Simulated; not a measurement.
An input:

```yaml
crystal:
  lattice:
    - [2.4935225139, 0.0, 0.0]
    - [-1.2467612569, 2.159453842, 0.0]
    - [0.0, 0.0, 4.0277857565]
  atoms:
    - { symbol: Co, position: [0.3333333333, 0.6666666667, 0.25], spin: -1.666 }
    - { symbol: Co, position: [0.6666666667, 0.3333333333, 0.75], spin: -1.666 }
hamiltonian:
  xc: pbe
  pseudopotentials:
    kind: paw
    paw:
      Co: "pseudopotentials/Co.paw"
basis:
  ecutwfc: 420
  fft_grid_basis: typed
kpoints:
  mp_grid: { grid: [24, 24, 13], shift: [0, 0, 0] }
magnetization:
  spin_polarized: true
scf:
  occupations: { method: fermi_dirac, width: 0.05 }
```

Terminal output

```
Engine: dft, x86_64-unknown-linux-gnu
Pseudopotentials: kind: paw
Pseudopotential: Co, paw, valence charge 17, recommended cutoff 420 eV (normal) 
Functional definition: PBE
  parameter kappa = 0.804
  parameter beta = 0.06672455060314922
  exchange = pbe_x(kappa = kappa, mu = beta*pi^2/3)
  correlation = pbe_c(beta = beta)
Crystal: 2 atoms, lattice volume = 21.688 Å³
Basis set: ecut = 420 eV, 403 PW (Γ)
Bands: 23, of which v1, the nominal top of the filled ones, is band 17 counted from 1 (16 counted from 0)
Symmetry: 24 space group operations
Space group: P63/mmc (ITA 194), of the structure as read, at distance tolerance 2.8e-5 Å
Magnetic group: BNS 194.263 (UNI 1493), of the structure as read, at distance tolerance 2.8e-5 Å
k-points: 427 of 7488
Non-local potential: Co, projectors of the file, l = 0: 3, l = 1: 2, l = 2: 3, l = 3: 1
PAW form: soft (Blöchl's): semilocal exchange-correlation on the pseudo side does not see the compensation charge
PAW one-centre angular grid: Co, 590 points (default); XC on 64 Gauss nodes
Initial density: superposition of atomic densities (chi_scale 0.1, normalization cell)
Starting moments: Σ|m| = 3.332 μB on 2 of 2 sites
Initial wavefunctions: pseudopotential atomic-orbital guess
Functional: x = pbe(κ = 0.804, μ = 0.2195149727645171), c = pbe(β = 0.06672455060314922)
SCF iter   1: F=—  HF=-10251.697109 eV  |F-HF|=—  |Δ(HF+E_count)|=         —  Δρ=1.16e-1 (↑1.16e-1 ↓2.11e-2)  dr2=2.34e0  dr2_m=4.57e-1  M=-3.382 μB ∫|m|=3.521 μB  β_m=0.30  ethr=3.10e-3  ⟨swp⟩=5.5  Hψ=74181  notcnv=0
Mixer restart at iter 1: flushing history
SCF iter   2: F=—  HF=-10250.980180 eV  |F-HF|=—  |Δ(HF+E_count)|=   7.17e-1  Δρ=5.50e-2 (↑5.50e-2 ↓2.96e-2)  dr2=1.56e-1  dr2_m=3.41e-1  M=-3.405 μB ∫|m|=3.596 μB  β_m=0.40  ethr=3.10e-3  ⟨swp⟩=2.7  Hψ=37139  notcnv=0  defer=463
SCF iter   3: F=—  HF=-10251.687173 eV  |F-HF|=—  |Δ(HF+E_count)|=   7.07e-1  Δρ=2.20e-2 (↑1.79e-2 ↓2.20e-2)  dr2=4.04e-3  dr2_m=7.68e-2  M=-3.346 μB ∫|m|=3.594 μB  β_m=0.55  ethr=4.58e-4  ⟨swp⟩=2.3  Hψ=29791  notcnv=0  defer=463
SCF iter   4: F=—  HF=-10252.219019 eV  |F-HF|=—  |Δ(HF+E_count)|=   5.32e-1  Δρ=1.35e-2 (↑8.19e-3 ↓1.35e-2)  dr2=5.98e-2  dr2_m=1.92e-3  M=-3.274 μB ∫|m|=3.576 μB  β_m=0.77  ethr=1.19e-5  ⟨swp⟩=2.1  Hψ=38951  notcnv=0  defer=463
SCF iter   5: F=—  HF=-10252.310506 eV  |F-HF|=—  |Δ(HF+E_count)|=   9.15e-2  Δρ=2.82e-3 (↑2.82e-3 ↓5.61e-4)  dr2=6.53e-4  dr2_m=4.08e-4  M=-3.230 μB ∫|m|=3.554 μB  β_m=0.84  ethr=1.19e-5  ⟨swp⟩=2.1  Hψ=41075  notcnv=0  defer=379
SCF iter   6: F=—  HF=-10252.311231 eV  |F-HF|=—  |Δ(HF+E_count)|=   7.25e-4  Δρ=3.88e-4 (↑2.91e-4 ↓3.88e-4)  dr2=3.38e-5  dr2_m=2.25e-6  M=-3.228 μB ∫|m|=3.559 μB  β_m=0.91  ethr=1.92e-6  ⟨swp⟩=2.0  Hψ=35521  notcnv=0  defer=305
SCF iter   7: F=—  HF=-10252.311232 eV  |F-HF|=—  |Δ(HF+E_count)|=   9.92e-7  Δρ=2.52e-4 (↑2.52e-4 ↓1.85e-4)  dr2=2.41e-5  dr2_m=5.83e-7  M=-3.228 μB ∫|m|=3.560 μB  β_m=0.96  ethr=9.93e-8  ⟨swp⟩=2.0  Hψ=34249  notcnv=0  defer=305
SCF iter   8: F=—  HF=-10252.311236 eV  |F-HF|=—  |Δ(HF+E_count)|=   4.51e-6  Δρ=1.08e-4 (↑1.08e-4 ↓8.85e-5)  dr2=5.17e-6  dr2_m=6.34e-8  M=-3.227 μB ∫|m|=3.559 μB  β_m=0.97  ethr=7.09e-8  ⟨swp⟩=2.1  Hψ=25035  notcnv=0  defer=305
SCF iter   9: F=—  HF=-10252.311236 eV  |F-HF|=—  |Δ(HF+E_count)|=   3.64e-8  Δρ=1.82e-5 (↑1.01e-5 ↓1.82e-5)  dr2=1.14e-7  dr2_m=3.65e-9  M=-3.227 μB ∫|m|=3.559 μB  β_m=0.98  ethr=1.52e-8  ⟨swp⟩=2.3  Hψ=28249  notcnv=0  defer=305
SCF iter  10: F=—  HF=-10252.311236 eV  |F-HF|=—  |Δ(HF+E_count)|=   7.60e-9  Δρ=3.81e-6 (↑3.81e-6 ↓3.19e-7)  dr2=1.39e-9  dr2_m=7.66e-10  M=-3.227 μB ∫|m|=3.559 μB  β_m=0.99  ethr=3.35e-10  ⟨swp⟩=2.0  Hψ=32333  notcnv=0  defer=305
SCF iter  11: F=-10252.311236 eV  HF=-10252.311236 eV  |F-HF|=5.64e-10  |Δ(HF+E_count)|=  1.46e-10  Δρ=1.83e-6 (↑1.83e-6 ↓6.17e-7)  dr2=7.19e-10  dr2_m=7.62e-11  M=-3.227 μB ∫|m|=3.559 μB  ethr=4.09e-12  ⟨swp⟩=1.0  Hψ=47197  notcnv=0
SCF 1 converged in 11 iterations: F = -10252.311236 eV  dr2 = 7.19e-10
SCF converged after 11 iterations
Magnetization: -3.2273 μB (15.3864 up, 18.6136 down)
Absolute magnetization: 3.5605 μB (∫|ρ↑−ρ↓|, with the PAW one-centre terms)
Spin contamination: 0.0567 ħ² per cell (⟨S²⟩ above its minimum at these occupations)
Per-site moments (μB) at R_I (Å): [(-1.690124293948119, 1.0211617282286387), (-1.6901242939481185, 1.0211617282286387)]
Free energy (F): -10252.311236 eV
Harris-Foulkes:  -10252.311236 eV  (|F-HF|=5.64e-10)
Internal energy: -10252.296884 eV  (E = F + TS)
E sigma→0 (E₀):  -10252.304060 eV
Entropy (-TS):   -0.014352 eV (-7.176 meV/atom)
Fermi energy:    18.701955 eV
--- Per-component energies (eV) ---
  E_band       = -487.482560
  E_kinetic    = 907.314822
  E_local      = -5663.418733  (includes V_loc(G=0)·N_el)
  E_nonlocal   = 908.196968
  E_hartree    = 2373.901623
  E_xc         = -318.045333
  E_vxc        = -410.420577  (∫ρ·V_xc dr)
  E_paw        = -3030.266442  (= ΣΔE_a)
  E_vpaw       = -976.961071  (= ΣTr[D̂ρ^β])
  E_aug_tail   = 0.000160  (compensation charges beyond the density's cutoff)
  E_ewald      = -5429.979949
  E_smearing   = -0.014352  (= −TS)
  E_closure    = 0.000000  (closes the sum)
  Σ components = -10252.311236   (vs F -10252.311236, Δ=0.00e0)
```

Time and hardware: the run behind this (2 atoms in its input) needed 41 s of wall time on one thread (processor not recorded). The program was a development build.
